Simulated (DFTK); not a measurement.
Wanted: the native input for a DFTK 0.8.2 run.

```yaml
Task: single point
Functional: PBE
Potentials_or_basis: dojo.nc.sr.pbe.v0_4_1.standard.upf (PBE)
Cutoff: 952 eV
k_mesh: 10 × 10 × 5
Occupations: fermi-dirac, width 0.05 eV
Spin: no spin polarisation
Valence_electrons: Al 3, In 13
SCF_tolerance_on_the_density: 1e-06
```

The system is AlIn.

```
Al In
1.0
     3.05413    0.00000    0.00000
    -1.52707    2.64496    0.00000
     0.00000    0.00000    5.82802
Al In
1 1
Direct
  0.00860 0.01871 0.00500
  0.01233 0.00184 0.50688
```

The cell was built by a generator and needn't be a form met in nature.

The cell isn't the ideal one: atoms moved at random, drawn with an rms of 0.05 Å.

One way to write it, as run:

run.jl

```julia
using DFTK
using PseudoPotentialData
using Unitful, UnitfulAtomic
using LinearAlgebra, Printf
include("save.jl")
disable_threading()

# lattice vectors are the columns
lattice = austrip(1u"Å") * [       3.05413       -1.52707            0.0;
                      0.0        2.64496            0.0;
                      0.0            0.0        5.82802]
symbols   = [:Al, :In]
positions = [[0.008601, 0.018711, 0.004997],
             [0.01233, 0.001839, 0.506879]]
pseudopotentials = PseudoFamily("dojo.nc.sr.pbe.v0_4_1.standard.upf")
elements = Dict(s => ElementPsp(s, pseudopotentials) for s in unique(symbols))
atoms    = [elements[s] for s in symbols]

build_model(lattice, positions; symmetries=true) =
    model_DFT(lattice, atoms, positions;
              functionals=PBE(),
              temperature=austrip(0.05u"eV"),
              smearing=Smearing.FermiDirac(),
              symmetries)
Ecut  = 35.0  # hartree
kgrid = [10, 10, 5]
tol   = 1e-6
to_GPa = ustrip(uconvert(u"GPa", 1u"hartree/bohr^3"))

model = build_model(lattice, positions)
basis = PlaneWaveBasis(model; Ecut, kgrid)
display(basis)
scfres = self_consistent_field(basis;
                               tol,
                               nbandsalg=AdaptiveBands(model; n_bands_converge=13))
display(scfres.energies)
@printf "Fermi level: %.6f eV\n" ustrip(auconvert(u"eV", something(scfres.εF, NaN)))
forces = compute_forces_cart(scfres)
println("Forces (eV/Å)")
for (s, f) in zip(symbols, forces)
    @printf "%-3s %12.6f %12.6f %12.6f\n" s ustrip.(auconvert.(u"eV/Å", f))...
end
stress = compute_stresses_cart(scfres)
println("Stress (GPa)")
display(round.(stress * to_GPa; digits=4))
println("Levels at the first k-point (eV): ", round.(ustrip.(auconvert.(u"eV", scfres.eigenvalues[1][1:scfres.n_bands_converge])); digits=4))
save_scf!(scfres; forces, stress)
```

Potentials or basis: dojo.nc.sr.pbe.v0_4_1.standard.upf (PBE).

Launch:

```bash
$ julia --threads=1 run.jl  # save.jl only writes the numbers to a file and isn't shown; printed stress counts tension as positive; times include loading and compiling
```

Results of the run:

```json
{"Pressure": "-0.2 GPa", "Largest force": "0.034 eV/Å", "Band gap on the k mesh": "none (metal or under the smearing width)"}
```

Wall time 24 min on 1 thread of Intel(R) Xeon(R) Platinum 8488C (Sapphire Rapids) (shared host), peak memory 6.3 GiB.
